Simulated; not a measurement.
# Structure search for Te4W

All numbers below come from DFT PBE, scalar-relativistic, plane waves, PAW. Settings: cutoff 420 eV, Γ-centred meshes spaced at most about 0.3 Å⁻¹, and about 0.25 Å⁻¹ or finer for metals (2π included), Gaussian smearing. No spin polarisation.

Formation energies are uncorrected and refer to the elements' standard structures at the same level.

All energies are static (0 K, no zero-point motion). Larger cells and other orderings weren't all tried, so the list isn't exhaustive. For metals, differences of a few meV/atom aren't resolved. Weakly bound directions are ill-defined at this level, which has no dispersion term (P2_1/m, Ccce, Cmmm, P4/mmm), and this can change margins and order among such cells. Spin–orbit coupling, which can matter for Te and W, is left out. The reference form of Te is held partly by dispersion forces, which this level lacks.

Invented guesses were relaxed alike, and ends that match in structure were merged. ΔE counts from the first row. Coordination counts Te atoms around W (those within 1.25 times the shortest such distance or 1.15 times the sum of covalent radii; the shortest distance is added where it is long for a bond). The ends were matched against large subsets of the Crystallography Open Database and the Materials Project, so a missing match doesn't prove that a structure is unreported.

```
 #                                        reached from  type and space group  atoms  Å³/atom     coordination  ΔE (meV/atom)  gap on mesh (eV)  in databases
 1  a relaxed cell, shaken at random and relaxed again           P-1 (No. 2)     10     30.8              W 8              0              0.00      no match
 2                 a cell proposed by chemical analogy      P4/mcc (No. 124)     10     30.6              W 8             62              0.00      no match
 3                 a cell proposed by chemical analogy       P2_1/m (No. 11)     10     34.2              W 6             71              0.00      no match
 4                 a cell proposed by chemical analogy         Ccce (No. 68)     10     32.0              W 8             71              0.00      no match
 5                                         random cell         Immm (No. 71)      5     30.0              W 6            184              0.00      no match
 6                                   FeCl4 type (Cmmm)         Cmmm (No. 65)      5     29.8              W 6            203              0.00      no match
 7                                   Ni4N type (Pm-3m)       Pm-3m (No. 221)      5     29.7              W 6            539              0.00      no match
 8                                  Hg4Pt type (Im-3m)       Im-3m (No. 229)      5     29.7              W 8            726              0.00      no match
 9                                         random cell      P4/mmm (No. 123)      5     31.4              W 8            831              0.00      no match
10                                         random cell        R-3m (No. 166)      5     35.6              W 6           1353              0.00      no match
11                                         random cell       F-43m (No. 216)      5     33.1  W 12 from 3.6 Å           1713              0.00      no match
```

The lowest: Space group P-1 (No. 2), triclinic, a = 6.517 Å, b = 6.878 Å, c = 6.932 Å, α = 97.6°, β = 92.2°, γ = 90.0°. Te on its first site is surrounded by 2 W at 2.91–2.93 Å and 3 Te at 2.99–3.19 Å; around Te on its second site lie 2 W at 2.79–2.80 Å and 1 Te at 3.00 Å; Te on its third site is surrounded by 2 W at 2.76–2.77 Å; Te on its fourth site has 2 W at 2.90–2.95 Å, 2 Te at 2.99–3.10 Å and 1 Te at 3.33 Å; W is surrounded by 8 Te at 2.76–2.95 Å and 1 W at 2.93 Å. Its energy over the elements is +0.02 eV/atom. The formation energy is too near zero to say whether this cell lies below the elements. An observed structure of this formula, if there is one, may be missing.

```xyz
10
Lattice="6.5173 0.0000 0.0000 -0.0010 6.8783 0.0000 -0.2713 -0.9116 6.8664" Properties=species:S:1:pos:R:3 pbc="T T T"
Te    4.2941    2.5404    5.9534
Te    4.3635   -0.0078    1.0154
Te    0.8572   -0.0188    2.1822
Te    1.9509    3.4262    0.9130
Te    5.6768    3.4073    1.9857
Te    0.5683    2.5594    4.8807
Te    5.3879    5.9855    4.6842
Te    1.8816    5.9745    5.8510
W     6.5161    1.4633    0.0034
W    -0.2710    4.5034    6.8630
```

The second: Space group P4/mcc (No. 124), tetragonal, a = 6.707 Å, c = 6.807 Å. Te is surrounded by 2 W at 2.84 Å and 3 Te at 3.15–3.22 Å; around W lie 8 Te at 2.84 Å and 2 W at 3.40 Å. Counting Te atoms around W, the first and the second both have W 8. The first holds Te–Te units of three or more atoms (shortest 2.99 Å); in the second the shortest Te–Te distance is 3.15 Å, near bonding range too. Cells relaxed within their symmetry can be saddle points.

```yaml
crystal:
  lattice:
    - [6.70651, 0.00000, 0.00000]
    - [0.00000, 6.70651, 0.00000]
    - [0.00000, 0.00000, 6.80731]
  atoms:
    - { symbol: Te, position: [0.86219, 0.30994, 0.50000] }
    - { symbol: Te, position: [0.13781, 0.30994, 0.00000] }
    - { symbol: Te, position: [0.30994, 0.86219, 0.00000] }
    - { symbol: Te, position: [0.13781, 0.69006, 0.50000] }
    - { symbol: Te, position: [0.30994, 0.13781, 0.50000] }
    - { symbol: Te, position: [0.69006, 0.86219, 0.50000] }
    - { symbol: Te, position: [0.69006, 0.13781, 0.00000] }
    - { symbol: Te, position: [0.86219, 0.69006, 0.00000] }
    - { symbol: W, position: [0.00000, 0.00000, 0.75000] }
    - { symbol: W, position: [0.00000, 0.00000, 0.25000] }
```

Some types were kept out of the candidates beforehand, so the set may lack a known form.
